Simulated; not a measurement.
**Is this Ga₅Sb₃As₂ stable against decomposition?**

Theory: DFT PBE, scalar-relativistic, plane waves, PAW. All cells share a 420 eV cutoff and Γ-centred k meshes spaced at most about 0.3 Å⁻¹ (about 0.25 or finer for metals, 2π included). No spin polarisation.

The zero of energy is the elements' standard structures at the same level; no fitted shifts are applied.

Temperature and zero-point effects are left out. For metals, differences of a few meV/atom aren't resolved. Spin–orbit coupling, which can matter for Sb, is left out. The reference form of As is held partly by dispersion forces, which this level lacks.

The competitors are the elements and 8 reference phases of this chemical system (from databases or known types: Ga2SbAs, Ga3As, Ga3Sb, GaAs, GaSb, GaSb3, GaSbAs2, SbAs), relaxed at the same level; other known phases may be missing.

The candidate was reached from: Sb and As ordered on zinc blende sites.

```yaml
crystal:
  lattice:
    - [-2.13213, 2.13213, 15.07969]
    - [2.13213, -2.13213, 15.07969]
    - [2.13213, 2.13213, -15.07969]
  atoms:
    - { symbol: Ga, position: [0.60538, 0.60538, 0.00000] }
    - { symbol: Ga, position: [0.19736, 0.19736, 0.00000] }
    - { symbol: Ga, position: [0.80264, 0.80264, 0.00000] }
    - { symbol: Ga, position: [0.39462, 0.39462, 0.00000] }
    - { symbol: Ga, position: [0.00000, 0.00000, 0.00000] }
    - { symbol: Sb, position: [0.25000, 0.75000, 0.50000] }
    - { symbol: Sb, position: [0.44738, 0.94737, 0.50000] }
    - { symbol: Sb, position: [0.05262, 0.55263, 0.50000] }
    - { symbol: As, position: [0.84866, 0.34866, 0.50000] }
    - { symbol: As, position: [0.65134, 0.15134, 0.50000] }
```

Q: Is it stable, and against what?

A: Not stable. Its formation energy is -0.213 eV/atom. The lowest competing mixture at this composition is this:

| phase | space group | source | share of atoms | ΔE_f (eV/atom) |
| --- | --- | --- | --- | --- |
| GaAs | F-43m (No. 216) | COD | 0.4000 | -0.352 |
| GaSb | F-43m (No. 216) | COD | 0.6000 | -0.166 |

The mixture lies at -0.240 eV/atom, and the candidate lies 27 meV/atom above it (28 meV/atom from unrounded values). The candidate matches no cell in the subsets of the Crystallography Open Database and the Materials Project at hand. Such a margin is small enough for a metastable phase. Whether it is a true minimum wasn't tested by phonons.
